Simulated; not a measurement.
## Two states of Sr3Co2Cl2O5F

```yaml
crystal:
  lattice:
    - [-0.04004, 3.88877, 0.02627]
    - [4.15501, -0.04004, -0.11740]
    - [2.41755, 1.84380, -12.70627]
  atoms:
    - { symbol: Cl, position: [0.31078, 0.28895, 0.40442] }
    - { symbol: Cl, position: [0.70511, 0.65293, 0.59369] }
    - { symbol: O, position: [0.51895, 0.53355, 0.00273] }
    - { symbol: Sr, position: [0.97772, 0.01762, 0.01243] }
    - { symbol: Sr, position: [0.15968, 0.13812, 0.69182] }
    - { symbol: Sr, position: [0.85051, 0.86972, 0.30756] }
    - { symbol: Co, position: [0.40512, 0.43439, 0.16545] }
    - { symbol: Co, position: [0.57373, 0.54100, 0.84371] }
    - { symbol: O, position: [0.08528, 0.56014, 0.82837] }
    - { symbol: O, position: [0.62532, 0.06125, 0.82208] }
    - { symbol: O, position: [0.87211, 0.38221, 0.16287] }
    - { symbol: O, position: [0.43382, 0.92439, 0.19672] }
    - { symbol: F, position: [0.86773, 0.19209, 0.48726] }
```

Single point with PBE, with U_eff = 1.7 eV on Co d (all-electron-ortho-atomic projectors). Cutoff 420 eV, PAW datasets, 5×5×2 (shifted by 0.5, 0.5, 0 steps) k mesh, fermi-dirac filling (width 0.0996 eV). The cell carries a charge of -1 e on a uniform background.

State A: Co7 up, Co8 up (collinear spin). State B: Co7 down, Co8 up (collinear spin).

Which state is lower, and how do they differ?

State B is lower by 7.6 meV an atom at zero smearing. So small a gap isn't resolved on this mesh where a state is a metal.

```json
{"state": "A", "free energy (meV/atom)": "7.7", "largest moment in a small sphere (μB)": "2.25", "net moment (μB/cell)": "4.61", "gap on mesh (eV)": "metal", "pressure (GPa)": "n/a", "largest force (eV/Å)": "4.33"}
{"state": "B", "free energy (meV/atom)": "0.0", "largest moment in a small sphere (μB)": "2.31", "net moment (μB/cell)": "1.04", "gap on mesh (eV)": "metal", "pressure (GPa)": "n/a", "largest force (eV/Å)": "4.31"}
```

Origin: a cell with a point defect, so it need not be a known compound. Caveats: another magnetic order, which this cell may not hold, can open a gap; the k mesh is coarse if the cell is a metal; atoms or cell far from equilibrium; charged cell with a uniform background.

Two timed runs behind this (inputs of 13 atoms) took 55 s of wall time each, on 2 threads (processor not recorded). The program was a development build.
